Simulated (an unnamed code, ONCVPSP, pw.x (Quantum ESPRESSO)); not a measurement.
pw.x on sc Ir: one setting changed

Potential: optimised norm-conserving Vanderbilt (ONCV), ONCVPSP 4.0.1.1 (patched build), PBE; core [Kr] 4d10 4f14, reference 5s2 5p6 5d7 6s1; waves: 5s+6s: rc 1.50 bohr, ncon 4, nbas 8, qcut 7.8 1/bohr, 2 projectors; 5p: rc 1.75 bohr, ncon 4, nbas 9, qcut 6.6 1/bohr, 2 projectors, debl 2.2 Ha; 5d: rc 1.50 bohr, ncon 3, nbas 6, qcut 6.8 1/bohr, local; local part: the d channel; core correction: Teter function, fcfact 2, rcfact 1.2. In the p channel the program set the typed energies aside and used -2.317, 0.250 Ha.

The reference run (k-mesh 13³, cutoffs 65/260 Ry, Fermi–Dirac 0.01 Ry, mixing_beta 0.4, conv_thr 1e-9, no spin) gives -0.71 GPa at 16.953 Å³/atom, where all-electron LAPW gives 1.24 GPa. This run, with its own iteration cap, changes tot_charge to -2, a wrong or extreme entry chosen on purpose.

```
&control
  calculation='scf', prefix='x', pseudo_dir='./', outdir='./tmp', tstress=.true., disk_io='none'
/
&system
  ibrav=0, nat=1, ntyp=1, ecutwfc=65, ecutrho=260, nbnd=17,
  occupations='smearing', smearing='fd', degauss=0.01, tot_charge=-2
/
&electrons
  conv_thr=1e-09, mixing_beta=0.4, electron_maxstep=70
/
ATOMIC_SPECIES
Ir 1.0 Ir.UPF
CELL_PARAMETERS angstrom
  2.56890979 0.00000000 0.00000000
  0.00000000 2.56890979 0.00000000
  0.00000000 0.00000000 2.56890979
ATOMIC_POSITIONS crystal
Ir 0.0000 0.0000 0.0000
K_POINTS automatic
13 13 13 0 0 0
```

```bash
pw.x < Ir.scf.in > Ir.scf.out
```

Problem. How does the run end?

Solution. It converges in 9 iterations; the free energy moves by +43.09 eV/atom and the pressure by +525.14 GPa. The cell is charged against a uniform background, so energy and pressure depend on the zero of the potential and are not those of the crystal.

```
Message from routine setup:
     using ibrav=0 with symmetry is DISCOURAGED, use correct ibrav instead
     lattice parameter (alat)  =       4.8545  a.u.
     unit-cell volume          =     114.4045 (a.u.)^3
     number of electrons       =        19.00
     number of Kohn-Sham states=           17
     kinetic-energy cutoff     =      65.0000  Ry
     charge density cutoff     =     260.0000  Ry
     scf convergence threshold =      1.0E-09
     Exchange-correlation= PBE
     number of k points=    84  Fermi-Dirac smearing, width (Ry)=  0.0100
     iteration #  1     ecut=    65.00 Ry     beta= 0.40
     total energy              =    -211.40523937 Ry
     estimated scf accuracy    <       6.84029982 Ry
     iteration #  2     ecut=    65.00 Ry     beta= 0.40
     total energy              =    -212.57566158 Ry
     estimated scf accuracy    <       0.04639280 Ry
     iteration #  3     ecut=    65.00 Ry     beta= 0.40
     total energy              =    -212.58783352 Ry
     estimated scf accuracy    <       0.00498333 Ry
     iteration #  4     ecut=    65.00 Ry     beta= 0.40
     total energy              =    -212.58845414 Ry
     estimated scf accuracy    <       0.00108998 Ry
     iteration #  5     ecut=    65.00 Ry     beta= 0.40
     total energy              =    -212.58865577 Ry
     estimated scf accuracy    <       0.00001067 Ry
     iteration #  6     ecut=    65.00 Ry     beta= 0.40
     total energy              =    -212.58865555 Ry
     estimated scf accuracy    <       0.00000520 Ry
     iteration #  7     ecut=    65.00 Ry     beta= 0.40
     total energy              =    -212.58865649 Ry
     estimated scf accuracy    <       0.00000002 Ry
     iteration #  8     ecut=    65.00 Ry     beta= 0.40
     total energy              =    -212.58865649 Ry
     estimated scf accuracy    <       0.00000008 Ry
     iteration #  9     ecut=    65.00 Ry     beta= 0.40
     the Fermi energy is    22.8685 ev
!    total energy              =    -212.58865650 Ry
     estimated scf accuracy    <          1.5E-10 Ry
     smearing contrib. (-TS)   =      -0.00341742 Ry
     The total energy is F=E-TS. E is the sum of the following terms:
     one-electron contribution =     -54.25729217 Ry
     hartree contribution      =      39.27313159 Ry
     xc contribution           =     -28.69122154 Ry
     ewald contribution        =    -168.90985696 Ry
     convergence has been achieved in   9 iterations
          total   stress  (Ry/bohr**3)                   (kbar)     P=     5244.34
     Message from routine punch:
     Nothing written, as per user request (disk_io='none')
```

The run took about 9.6 s on one core of a shared host (Intel(R) Xeon(R) Platinum 8488C, 96 threads, 372 GiB, load 26).

The version of Quantum ESPRESSO was 7.5.
